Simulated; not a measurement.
YN (h-MgO type), relaxed with r2SCAN: it is hexagonal, P6_3/mmc (No. 194); conventional cell a = 4.019 Å, c = 4.904 Å, 17.15 Å³ an atom. Y has 5 N at 2.32–2.45 Å; N has 5 Y at 2.32–2.45 Å. One-shot G0W0@r2SCAN in a plane-wave code on a 6×6×4 mesh (contour deformation, no spin-orbit coupling), from an r2SCAN gap of 1.107 eV over the mesh points (the G0W0 gap is indirect on the mesh); the number N of bands summed and the screening cutoff rise together. Note: simulated data, non-magnetic, for a generated structure that need not be the stable one.

| N | cutoff (eV) | 1000/N | G0W0 gap (eV) |
| --- | --- | --- | --- |
| 127 | 80 | 7.874 | 1.347 |
| 274 | 140 | 3.650 | 1.540 |

**Question.** Lay a straight line in 1000/N through these rows.

**Answer.** The slope is -0.0457 eV per unit of 1000/N and the intercept 1.707 eV.

**Question.** Predict the gap at N = 490 (210 eV).

**Answer.** 1.707 + (-0.0457) × 2.041 = 1.614 eV; the run gives 1.651 eV, +0.037 eV from the line.

**Question.** With that run's result added, what limit do the last two rows suggest?

**Answer.** Their slope is (1.651 − 1.540)/(2.041 − 3.650) = -0.0690, which meets 1/N = 0 at 1.79 eV, against 1.707 eV from the first line. The slope steepens, so 1/N isn't yet asymptotic and the true limit probably lies higher still; the k mesh isn't extrapolated.

Cost: 3 timed runs behind this (inputs of 4 atoms) took 59 s to 14 min of wall time each, on 2 threads of Arm Neoverse V2. Launch command: `dft run input.yaml --threads 2 --pin off --max-ram 3686MiB --backend cpu --events-out ev --progress --plain --runs-dir out`. The hosts were shared, and the program was a development build.
